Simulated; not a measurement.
Theory: DFT PBE, scalar-relativistic, plane waves, PAW. All cells share a 420 eV cutoff and Γ-centred k meshes spaced about 0.3 Å⁻¹ or finer (0.25 for metals, 2π included). Collinear spin in cells that started with moments and kept them past the coarse steps, no spin elsewhere.

All energies are static (0 K, no zero-point motion). All come from trial cells, and lower structures may exist.

Question: Order these relaxed structures of Ca₃CrSe₄ by energy, lowest first, with the energy over the lowest of them.
A. Space group P-3m1 (No. 164), trigonal, a = 4.052 Å, c = 13.864 Å. Around Ca on a site of symmetry -3m lie 6 Se at 2.96 Å and 2 Ca at 3.63 Å; around Ca on a site of symmetry 3m lie 6 Se at 2.96–3.00 Å, 1 Cr at 3.30 Å and 1 Ca at 3.63 Å; around Cr lie 6 Se at 2.74 Å and 2 Ca at 3.30 Å; Se on its first site is surrounded by 3 Cr at 2.74 Å and 3 Ca at 3.00 Å; 1 more site not described.
B. Space group Pm-3m (No. 221), cubic, a = 5.821 Å. Around Ca lie 6 Se at 2.91 Å; Cr has 6 Se at 2.91 Å; Se on a site of symmetry 4/mmm has 2 Cr at 2.91 Å and 4 Ca at 2.91 Å; around Se on a site of symmetry m-3m lie 6 Ca at 2.91 Å.

Answer: B (0 meV/atom), A (30 meV/atom). Forms: B Ca and Cr ordered on rock salt sites, Pm-3m, moments up to 3.8 μB; A P-3m1, moments up to 3.6 μB. Counting Se atoms around Ca and Cr (those within 1.25 times the shortest such distance or 1.15 times the sum of covalent radii): B has Ca 6, Cr 6; A has Ca 6, Cr 6.

No Hubbard U is applied to the 3d shell of Cr. The magnetic state reached may not be the lowest. With atoms moved at random, Pm-3m came back. Without a clear test, and held by symmetry: P-3m1.

Some types were kept out of the candidates beforehand, so the set may lack a known form.

Run times: 4 of the runs behind this (PBE cell relaxation; inputs of 8 atoms) took 30 s to 12 min of wall time each, on one thread of Intel Xeon at 2.7 GHz. Launch command: `dft run input.yaml --threads 1 --pin off --max-ram 2560MiB --backend cpu --events-out ev --progress --plain --runs-dir out`. The hosts were shared with other jobs. The program was a development build.
